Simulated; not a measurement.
# Relaxing yttrium (diamond)

The calculation used DFT, RPBE, plane waves (420 eV) with PAW, scalar-relativistic. (PAW data from PBE, frozen cores regenerated.)

k-point mesh 8×8×8, Fermi-Dirac smearing 0.1 eV, no spin polarisation. Cell and atoms relax.

Starting structure:

```yaml
crystal:
  lattice:
    - [0.0, 3.5454148505, 3.5454148505]
    - [3.5454148505, 0.0, 3.5454148505]
    - [3.5454148505, 3.5454148505, 0.0]
  atoms:
    - { symbol: "Y", position: [0.125, 0.125, 0.125] }
    - { symbol: "Y", position: [0.875, 0.875, 0.875] }
hamiltonian:
  xc: rpbe
  pseudopotentials:
    kind: paw
    paw:
      "Y": "pseudopotentials/Y.paw"
basis:
  ecutwfc: 420
  fft_grid_basis: typed
kpoints:
  mp_grid: { grid: [8, 8, 8], shift: [0, 0, 0] }
magnetization:
  spin_polarized: false
scf:
  occupations: { method: fermi_dirac, width: 0.1 }
relax:
  max_steps: 60
  f_tol: 0.01
  cell: {}
```

**Question.** What cell does the relaxation end in?

**Answer.** Fd-3m with a = 7.461 Å; 51.91 Å³ per atom against 44.57 at the start (16.5 %).

**Question.** How much energy does the relaxation gain?

**Answer.** 15.0 meV per atom.

The RPBE relaxation behind this (2 atoms in its input) took 7 s on 2 threads of Arm Neoverse V1. The host was shared, so the time is rough. The program was a development build.
